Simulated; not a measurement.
## A trial form of SiO2

Level of theory: DFT PBE+D3(BJ), scalar-relativistic, plane waves, PAW. Cutoff 420 eV, Gaussian smearing, Γ-centred meshes. Cell and atoms relax first on a coarse mesh and then on a converged one. In between, the cell is made exact in the group found at 0.06 Å. The steps can't lower the symmetry of their start. No spin polarisation.

Recipe of this trial structure of SiO2: sheets of the NiO2 type stacked, one a cell (P-3m1, No. 164) (elements of the layers in order: SiO2 (NiO2 type)). A sheet's type names the database crystal that the layer was cut from.

```cif
data_structure
_symmetry_space_group_name_H-M 'P-3m1'
_symmetry_Int_Tables_number 164
_cell_length_a 2.8786
_cell_length_b 2.8786
_cell_length_c 4.7853
_cell_angle_alpha 90.000
_cell_angle_beta 90.000
_cell_angle_gamma 120.000
_cell_volume 34.34
loop_
_atom_site_label
_atom_site_type_symbol
_atom_site_symmetry_multiplicity
_atom_site_Wyckoff_symbol
_atom_site_fract_x
_atom_site_fract_y
_atom_site_fract_z
_atom_site_occupancy
Si1 Si 1 a 0.00000 0.00000 0.00000 1
O1 O 2 d 0.66667 0.33333 0.22729 1
```

Formation energies are uncorrected and refer to the elements' standard structures at the same level (O₂ as a molecule).

**Question.** Where does the relaxation end?

**Answer.** The symmetry stays P-3m1 (No. 164). The end has the cadmium iodide type. The volume per atom shrinks by 16.3 %, from 11.4 to 9.6 Å³. The shortest distance goes from 1.99 Å (Si–O) to 1.80 Å (Si–O). The energy falls by about 0.47 eV/atom (the start's value is from the coarse mesh). Conventional cell: a = 2.687 Å, c = 4.600 Å. Si is surrounded by 6 O at 1.80 Å; around O lie 3 Si at 1.80 Å.

Space group P-3m1 (No. 164). a = 2.687 Å, b = 2.687 Å, c = 4.600 Å, α = 90.00°, β = 90.00°, γ = 120.00°
```json
{"atom": "Si", "site": "1a", "symmetry": "-3m.", "x": "0.0000", "y": "0.0000", "z": "0.0000"}
{"atom": "O", "site": "2d", "symmetry": "3m.", "x": "0.6667", "y": "0.3333", "z": "0.1990"}
```

**Question.** Give its energy and gap.

**Answer.**

* Energy over the elements: −2.536 eV/atom
* Gap on the 12×12×6 mesh of the 3-atom cell: 6.15 eV

A negative formation energy is needed for stability but isn't enough: competing phases decide.

The last run used Gaussian smearing of 0.02 eV. Kohn–Sham gaps at this level usually fall short of measured ones. A structure relaxed within its symmetry needn't be a true minimum. In all, the 3 runs took 12 s on 1 thread of Intel(R) Xeon(R) 6975P-C (Granite Rapids) (shared host).
